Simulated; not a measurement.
# NaLaS2: a single-point run

Aim: a sound single-point run of NaLaS2. The structure is shown as the input types it. The cell is built on a prototype (ordering on rocksalt) and needn't be the phase found in nature.

Method: density functional or hybrid calculation with the settings of its input, plane waves (as first typed).

2 further runs of the same task are left out: 1 for a known fault of the program, 1 that didn't finish.

### Step 1. The structure to begin with

It takes space group P4/mmm (No. 123, tetragonal). The conventional cell has a = 4.196 Å, b = 4.196 Å, c = 5.653 Å, α = 90.00°, β = 90.00°, γ = 90.00°. Na (site symmetry 4/mmm) has 6 S at 2.83 to 2.97 Å as nearest neighbours. S (site symmetry 4/mmm) has 2 Na at 2.83 Å and 4 La at 2.97 Å as nearest neighbours. Around La (site symmetry 4/mmm) lie 6 S at 2.83 to 2.97 Å. S (site symmetry 4/mmm) has 2 La at 2.83 Å and 4 Na at 2.97 Å as nearest neighbours.

Structure file:

```
CELL_PARAMETERS angstrom
4.19647 0.00000 0.00000
0.00000 4.19647 0.00000
0.00000 0.00000 5.65297
ATOMIC_POSITIONS crystal
Na 0.00000 0.00000 0.00000
S 0.00000 0.00000 0.50000
La 0.50000 0.50000 0.50000
S 0.50000 0.50000 0.00000
```

### Step 2. The run

Input file input.yaml:

```yaml
crystal:
  lattice:
    - [4.1964737984, 0.0, 0.0]
    - [0.0, 4.1964737984, 0.0]
    - [0.0, 0.0, 5.6529730837]
  atoms:
    - { symbol: Na, position: [0.0, 0.0, 0.0] }
    - { symbol: S, position: [0.0, 0.0, 0.5] }
    - { symbol: La, position: [0.5, 0.5, 0.5] }
    - { symbol: S, position: [0.5, 0.5, 0.0] }
kpoints:
  mp_grid: { grid: [4, 4, 4] }
hamiltonian:
  xc: pbesol
scf:
  occupations: { method: fixed }
  n_extra_bands: 5
  convergence: { dr2_threshold: 0.01 }
  max_iter: 52
output:
  forces: true
  stress: true
  eigenvalues: true
```

Launch:

```console
> dft run input.yaml --threads 4 --pin off --max-ram 3686MiB --backend cpu --events-out ev --progress --plain --runs-dir out
```

**Question.** How will this run end, and is anything wrong with its input?

The program finished normally, with warnings (force scf threshold loose, stress scf threshold loose). Its log warns: «scf.convergence.dr2_threshold = 1e-2 eV is looser than this run's default, which is 1e-7 eV or tighter. The error in the forces grows as the threshold's square root ...»

The threshold asked is loose, but the program put off the close and ended at dr2 = 1.2e-7, so little accuracy was lost here.

The test: delete scf.convergence.dr2_threshold (the default then holds).

Of two timed runs behind this (inputs of 4 atoms), the shorter took 0.93 s of wall time and the longer 0.94 s, on 4 threads of Arm Neoverse V1. Of these: PBEsol single point, 0.93 s. The hosts were shared, and the program was a development build.
